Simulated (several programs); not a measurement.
TlSe (GaSe-type monolayer) from semi-empirical methods to plane-wave DFT

TlSe as a GaSe-type monolayer, relaxed with r2SCAN in the unnamed code, was computed with several methods. In-plane lattice: a = 4.159 Å, b = 4.159 Å, γ = 120.0°; thickness between the outer nuclei 5.44 Å. Tl has 3 Se at 2.73 Å and 1 Tl at 2.85 Å; Se has 3 Tl at 2.73 Å. No spin polarisation and no zero-point or thermal motion; the cell was built from a prototype and may be hypothetical.

```
CELL_PARAMETERS angstrom
4.15867 0.00000 0.00000
-2.07934 3.60152 0.00000
0.00000 0.00000 33.91138
ATOMIC_POSITIONS crystal
Tl 0.33333 0.66667 0.36642
Tl 0.33333 0.66667 0.28233
Se 0.66667 0.33333 0.40462
Se 0.66667 0.33333 0.24413
```
The sheet repeats along a and b alone.

Gaps and times are for a single point on this cell. Times are rough, from shared hosts (AMD EPYC 7R13 Processor; Arm Neoverse V2; NVIDIA H100 80GB HBM3), and each method has its own mesh and cell size. PM6 (MOPAC), PM7 (MOPAC), GFN1-xTB (tblite), GFN2-xTB (tblite) treat a cluster of cells at its zone centre, which samples few k points: where these miss a band edge, the gap comes out too large for that reason alone. Gaps from k meshes are read at a limited set of points (mesh, symmetry points, PBE's band edges), so each method's own least gap may be somewhat smaller. xTB and the PM methods were fitted mostly to molecules, and can miss a solid's gap by electronvolts. Minimal bases can be far off for gaps. Times of the plane-wave ladder aren't listed, since it ran on unlike processors and cards. GLLB-SC's gap includes the derivative discontinuity. d marks a direct gap, i an indirect one (no mark: not told apart), a dash a value that wasn't computed or didn't pass its checks.

```json
{"method": "GFN1-xTB (tblite)", "kind": "tight binding", "gap (eV)": "0.42", "atoms computed": "cluster", "processor time": "–"}
{"method": "GFN2-xTB (tblite)", "kind": "tight binding", "gap (eV)": "0.92", "atoms computed": "cluster", "processor time": "–"}
{"method": "PM6 (MOPAC)", "kind": "semi-empirical", "gap (eV)": "3.86", "atoms computed": "cluster", "processor time": "–"}
{"method": "light PBE (260 eV and a coarse mesh)", "kind": "light plane-wave", "gap (eV)": "0.66 i", "atoms computed": "4", "processor time": "6.4 s"}
{"method": "PBE/single zeta (GPAW)", "kind": "small basis", "gap (eV)": "0.48 i", "atoms computed": "4", "processor time": "–"}
{"method": "PBE+SOC", "kind": "semilocal", "gap (eV)": "0.64 i", "atoms computed": "4", "processor time": "–"}
{"method": "PBE", "kind": "semilocal", "gap (eV)": "0.67 i", "atoms computed": "4", "processor time": "–"}
{"method": "LDA", "kind": "semilocal", "gap (eV)": "0.58 i", "atoms computed": "4", "processor time": "–"}
{"method": "PM7 (MOPAC)", "kind": "semi-empirical", "gap (eV)": "3.27", "atoms computed": "cluster", "processor time": "–"}
{"method": "PBE0", "kind": "hybrid", "gap (eV)": "1.79 i", "atoms computed": "4", "processor time": "–"}
{"method": "r2SCAN", "kind": "semilocal", "gap (eV)": "0.88 i", "atoms computed": "4", "processor time": "–"}
{"method": "GLLB-SC (GPAW)", "kind": "model potential", "gap (eV)": "1.22", "atoms computed": "4", "processor time": "–"}
{"method": "HSE06", "kind": "hybrid", "gap (eV)": "1.19 i", "atoms computed": "4", "processor time": "–"}
{"method": "LC-ωPBE", "kind": "hybrid", "gap (eV)": "5.21 d", "atoms computed": "4", "processor time": "–"}
{"method": "r2SCAN0", "kind": "hybrid", "gap (eV)": "1.93 i", "atoms computed": "4", "processor time": "–"}
{"method": "HSE06+SOC", "kind": "hybrid", "gap (eV)": "1.15 i", "atoms computed": "4", "processor time": "–"}
```

Against HSE06 (1.19 eV) and with closed or daggered gaps left aside, the nearest gap at the points sampled is that of GLLB-SC (GPAW) (+0.03 eV) and the farthest that of LC-ωPBE (+4.02 eV). HSE06 is only a yardstick of convenience, and nearness to it can be luck.

Only the rows marked +SOC include spin-orbit coupling.
